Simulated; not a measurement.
Molecular dynamics on a 2×2×2 supercell (16 atoms) of CuI (rocksalt), relaxed with r2SCAN. Forces come from PBEsol: a Nosé-Hoover thermostat at fixed volume, 450 K, steps of 1.5 fs. Spin polarisation is off, nuclei are classical, and the run is far too short for thermal averages. The structure comes from a prototype and may be hypothetical.

```yaml
crystal:
  lattice:
    - [0.0, 5.7122208074, 5.7122208074]
    - [5.7122208074, 0.0, 5.7122208074]
    - [5.7122208074, 5.7122208074, 0.0]
  atoms:
    - { symbol: Cu, position: [0.0, 0.0, 0.0] }
    - { symbol: I, position: [0.25, 0.25, 0.25] }
    - { symbol: Cu, position: [0.0, 0.0, 0.5] }
    - { symbol: I, position: [0.25, 0.25, 0.75] }
    - { symbol: Cu, position: [0.0, 0.5, 0.0] }
    - { symbol: I, position: [0.25, 0.75, 0.25] }
    - { symbol: Cu, position: [0.0, 0.5, 0.5] }
    - { symbol: I, position: [0.25, 0.75, 0.75] }
    - { symbol: Cu, position: [0.5, 0.0, 0.0] }
    - { symbol: I, position: [0.75, 0.25, 0.25] }
    - { symbol: Cu, position: [0.5, 0.0, 0.5] }
    - { symbol: I, position: [0.75, 0.25, 0.75] }
    - { symbol: Cu, position: [0.5, 0.5, 0.0] }
    - { symbol: I, position: [0.75, 0.75, 0.25] }
    - { symbol: Cu, position: [0.5, 0.5, 0.5] }
    - { symbol: I, position: [0.75, 0.75, 0.75] }
kpoints:
  mp_grid: { grid: [2, 2, 2] }
hamiltonian:
  xc: pbesol
scf:
  occupations: { method: fermi_dirac, width: 0.039 }
md:
  ensemble: nvt_nose_hoover
  temperature: 450
  timestep: 1.5
  n_steps: 20
  initial_velocities: maxwell_boltzmann
  seed: 5093
```

Command: `dft run input.yaml --threads 4 --pin off --max-ram 3686MiB --backend cpu --events-out ev --progress --plain --runs-dir out`.

Q: What wall time did it need on 4 threads of Arm Neoverse N1, on a shared host, load about 0.8 per core, and how much host memory at the peak?

A: About 3.9 min, with a peak of 1.8 GiB.

```csv
step,t (fs),T (K),free energy F from step 0 (meV/atom),kinetic energy (meV/atom),largest force (eV/Å)
0,0,450,0.0,54.5,0.00
1,1.5,450,0.0,54.5,0.02
2,3,449,0.1,54.5,0.05
3,4.5,449,0.2,54.4,0.07
4,6,448,0.3,54.2,0.10
5,7.5,446,0.4,54.1,0.12
6,9,445,0.6,53.9,0.14
7,10.5,443,0.9,53.7,0.17
8,12,441,1.1,53.4,0.19
9,13.5,438,1.4,53.1,0.22
10,15,436,1.8,52.8,0.24
11,16.5,433,2.1,52.4,0.27
12,18,429,2.5,52.0,0.29
13,19.5,426,2.9,51.6,0.32
14,21,422,3.4,51.2,0.34
15,22.5,418,3.9,50.7,0.37
16,24,414,4.4,50.2,0.39
17,25.5,410,4.9,49.7,0.42
18,27,406,5.5,49.1,0.44
19,28.5,401,6.0,48.6,0.47
20,30,396,6.6,48.0,0.49
```

The temperature goes from 450 K to 396 K in 30 fs. By the last step the atoms have moved 0.10 Å in the root mean square, the drift of the whole cell taken out, 0.20 Å at most.

Positions (Å) and forces (eV/Å) at step 20:
```
Cu   0.023   0.189  -0.090     0.027  -0.145   0.068
I    2.877   2.803   2.880    -0.154   0.000  -0.235
Cu   2.778   2.854  -0.017    -0.003   0.004  -0.021
I    5.745   5.623   2.975    -0.100   0.292  -0.059
Cu   2.855  -0.020   2.861     0.003  -0.014  -0.042
I    5.616   2.841   5.667     0.231   0.104   0.314
Cu   5.660   2.948   2.801     0.059  -0.071  -0.012
I    8.653   5.678   5.722    -0.133  -0.162   0.188
Cu   0.052   2.945   2.835    -0.073  -0.029  -0.026
I    2.800   5.682   5.729     0.040   0.313  -0.030
Cu   2.872   5.675   2.805     0.010   0.043   0.044
I    5.760   8.602   5.688    -0.147  -0.287   0.098
Cu   2.736   2.879   5.717     0.117  -0.001   0.003
I    5.716   5.683   8.624     0.100   0.074  -0.474
Cu   5.787   5.786   5.698    -0.034   0.054   0.002
I    8.574   8.581   8.534     0.057  -0.175   0.181
```
